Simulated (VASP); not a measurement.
Co3Si10: relaxation of the atoms with LDA

Slab: Co3Si10, a slab with vacuum.

```xyz
13
Lattice="3.8403 0.0000 0.0000 -1.9201 3.3258 0.0000 0.0000 0.0000 26.9800" Properties=species:S:1:pos:R:3 pbc="T T T"
Si    0.0000    2.2172    6.5000
Si    1.9201    1.1086    7.2800
Si    1.9201    1.1086    9.6300
Si    0.0000    2.2172   11.1740
Si    0.0000    0.0000   12.7180
Si    1.9201    1.1086   14.2620
Si    0.0000    2.2172   15.8060
Si    0.0000    0.0000   17.3500
Si    0.0000    0.0000   19.7000
Si    0.0000    2.2172   20.4800
Co    0.0000    0.0000   10.4020
Co    0.0000    2.2172   13.4900
Co    1.9201    1.1086   16.5780
```

The cell was built by a generator and needn't be a form met in nature.

```json
{
  "Program": "VASP 6.6.1",
  "Task": "relaxation of the atoms",
  "Functional": "LDA",
  "Potentials or basis": "VASP PAW LDA potentials, release 64 (Si, Co)",
  "Cutoff": "520 eV",
  "k mesh": "13 × 13 × 1",
  "Occupations": "methfessel-paxton, width 0.1 eV",
  "Spin": "no spin polarisation",
  "Further INCAR settings": "ALGO = Fast; EDIFF = 1e-06; IBRION = 2; EDIFFG = -0.01; NSW = 60"
}
```

| Property | Result |
| --- | --- |
| Energy gained by relaxing | 41.7 meV/atom |
| Ionic steps | 19 |
| Band gap on the k mesh | none (metal or under the smearing width) |

Forces on the atoms (eV/Å):
```
Si   0.000  0.000  0.001
Si   0.000  0.000  0.003
Si   0.000  0.000  0.001
Si   0.000  0.000 -0.002
Si   0.000  0.000  0.001
Si   0.000  0.000 -0.001
Si   0.000  0.000  0.002
Si   0.000  0.000 -0.001
Si   0.000  0.000 -0.003
Si   0.000  0.000 -0.001
Co   0.000  0.000  0.000
Co   0.000  0.000  0.000
Co   0.000  0.000  0.000
```

Step by step:
```csv
step,energy change (eV),largest force (eV/Å),pressure (GPa)
1,0.0000,1.1399,-5.17
2,-0.2038,0.5343,-4.91
3,-0.2660,0.3987,-4.47
4,-0.3045,0.3450,-4.31
5,-0.3609,0.3542,-3.74
6,-0.3991,0.2445,-3.50
7,-0.4411,0.5336,-2.88
8,-0.4669,0.4441,-2.72
9,-0.5138,0.2271,-2.23
10,-0.4675,0.6371,-1.13
11,-0.5200,0.2640,-1.98
12,-0.5325,0.1431,-1.86
13,-0.5380,0.1600,-1.72
14,-0.5411,0.0539,-1.71
15,-0.5415,0.0202,-1.70
16,-0.5415,0.0204,-1.72
17,-0.5416,0.0105,-1.70
18,-0.5416,0.0121,-1.71
19,-0.5416,0.0025,-1.66
```

Final structure:
```
Si Co
1.0
     3.84030    0.00000    0.00000
    -1.92015    3.32579    0.00000
     0.00000    0.00000   26.98000
Si Co
10 3
Cartesian
  0.0000 2.2172 6.8899
  1.9201 1.1086 7.5343
  1.9201 1.1086 9.9468
  0.0000 2.2172 11.1932
  -1.9201 3.3258 12.8077
  1.9201 1.1086 14.1723
  0.0000 2.2172 15.7868
  3.8403 0.0000 17.0332
  0.0000 0.0000 19.4457
  0.0000 2.2172 20.0901
  3.8403 0.0000 10.5862
  0.0000 2.2172 13.4900
  1.9201 1.1086 16.3938
```

Levels at points of the mesh, in eV from the Fermi level:
| k point | band 31 | band 32 | band 33 | band 34 | band 35 | band 36 | band 37 | band 38 |
| --- | --- | --- | --- | --- | --- | --- | --- | --- |
| (0.00, 0.00, 0.00) | 0.35 | 1.27 | 1.27 | 1.37 | 1.55 | 1.80 | 2.28 | 2.28 |

Run time: 26 min on 2 MPI ranks on Intel(R) Xeon(R) 6975P-C (Granite Rapids) (shared host), peak memory 0.47 GiB a rank.

Spin polarisation is off, so any magnetic state and its effect on volume and gap are missing.
